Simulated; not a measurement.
ZnO with Ba replacing Zn — gradients around a point defect

Defect: Ba replacing Zn, neutral cell, 32 atoms; a supercell of ZnO (wurtzite type, P6_3mc) built from an entry of the Crystallography Open Database (COD), with the ions relaxed around the defect (PBE).

Space group P3m1 (No. 156); a = 6.4986, c = 10.4114 Å, γ = 120.00°.

| site | Wyckoff | site symmetry | x | y | z |
| --- | --- | --- | --- | --- | --- |
| Ba | 1a | 3m. | 0.0000 | 0.0000 | 0.2753 |
| Zn2 | 1a | 3m. | 0.0000 | 0.0000 | 0.7366 |
| Zn3 | 3d | .m. | 0.0083 | 0.5042 | 0.2414 |
| Zn4 | 3d | .m. | 0.9882 | 0.4941 | 0.7519 |
| Zn9 | 3d | .m. | 0.1672 | 0.8328 | 0.9844 |
| Zn10 | 3d | .m. | 0.1756 | 0.8244 | 0.5149 |
| Zn15 | 1c | 3m. | 0.6667 | 0.3333 | 0.0062 |
| Zn16 | 1c | 3m. | 0.6667 | 0.3333 | 0.4888 |
| O17 | 3d | .m. | 0.1842 | 0.8158 | 0.1696 |
| O18 | 3d | .m. | 0.1732 | 0.8268 | 0.7011 |
| O23 | 1c | 3m. | 0.6667 | 0.3333 | 0.1978 |
| O24 | 1c | 3m. | 0.6667 | 0.3333 | 0.6781 |
| O25 | 1a | 3m. | 0.0000 | 0.0000 | 0.5105 |
| O26 | 1a | 3m. | 0.0000 | 0.0000 | 0.9310 |
| O27 | 3d | .m. | 0.0058 | 0.5029 | 0.4347 |
| O28 | 3d | .m. | 0.9894 | 0.4947 | 0.9380 |

One atom of each set is listed.

Method: Kohn–Sham DFT, r2SCAN, plane waves and PAW, scalar-relativistic, 500 eV cutoff, Γ-centred 3×3×2 k-points, Fermi–Dirac smearing 0.01 eV.

V_zz is the principal component of the electric field gradient with the largest magnitude, η = (V_xx − V_yy)/V_zz and C_Q = eQV_zz/h.

Moments used: Q(137Ba) = 236.0 mb; Q(17O) = -25.58 mb; Q(67Zn) = 122.0 mb.

The last gradient column comes from a run on the pure host: its own cell of 4 atoms at the same lattice, r2SCAN, 12×12×7 k-points, ions relaxed with PBE. Small differences can come from the two k-meshes.

**Question.** List the sites by distance from the defect with their parameters.

**Answer.** The run is not spin-polarised.

```tsv
site	atoms alike	distance (Å)	to the next image (Å)	V_zz (10²¹ V/m²)	η	C_Q (MHz)	V_zz (η) in the pure host
Ba	1	0.00	6.50	-16.99	0.00	-97.0	Zn 0.53 (0.00)
O17	3	2.35	4.94	-8.26	0.03	5.11	-0.27 (0.00)
O25	1	2.45	6.94	-7.73	0.00	4.78	-0.27 (0.00)
Zn10	3	3.18	5.49	-3.87	0.30	-11.4	0.53 (0.00)
Zn3	3	3.27	3.27	3.73	0.68	11.0	0.53 (0.00)
Zn9	3	3.57	5.81	2.40	0.28	7.09	0.53 (0.00)
O24	1	5.63	5.63	0.38	0.00	-0.234	-0.27 (0.00)
Zn4	3	5.93	5.93	0.66	0.96	1.96	0.53 (0.00)
```

The nearest sites are listed, then the nearest (where missing) and the farthest of each element: 8 of 16 sites, with |V_zz| up to 2.41 on the others.

Against the pure host, among the host's own atoms, the gradient tensor moves most on O17 at 2.35 Å, by 8.34 along its most changed direction (V_zz from -0.27 to -8.26, now along another axis); on Zn4, the farthest listed (5.93 Å), it moves by 1.05. On O17 and Zn4 the largest value lies along another axis than in the host, so the two V_zz can't be compared directly. On O24 the defect's part outweighs the host's, and V_zz turns sign along the same axis.

The impurity has 4 O at 2.35–2.45 Å.

The defect repeats with the cell of 32 atoms, so it feels its images. Zn3, O24 and Zn4 lie about as near to a second image as to the first, so V_zz and η there (zeros too) aren't those beside a lone defect. The relaxation keeps the site symmetry 3m of the start, so the impurity can move only along its axis; a start off the site could end lower. Without spin–orbit coupling (the program notes it for Ba) the gradients can shift by some per cent, and by up to a factor of two, as the program warns. With these PAW files V_zz is typically within 2 to 3 % of all-electron values, but misses above 10 % occur on Zn. The cell keeps the host's lattice, and with the defect in it the r2SCAN pressure is 6 GPa. Where η is near 1 the sign of V_zz means little.

The run took 2.4 min of wall time (2.4 min of CPU time) and 1.5 GiB at its peak, on 1 thread of Arm Neoverse V2 (aarch64; 8 cores open to the job, memory cap 3.0 GiB, no GPU), a shared host with a load of 0.9 a core.
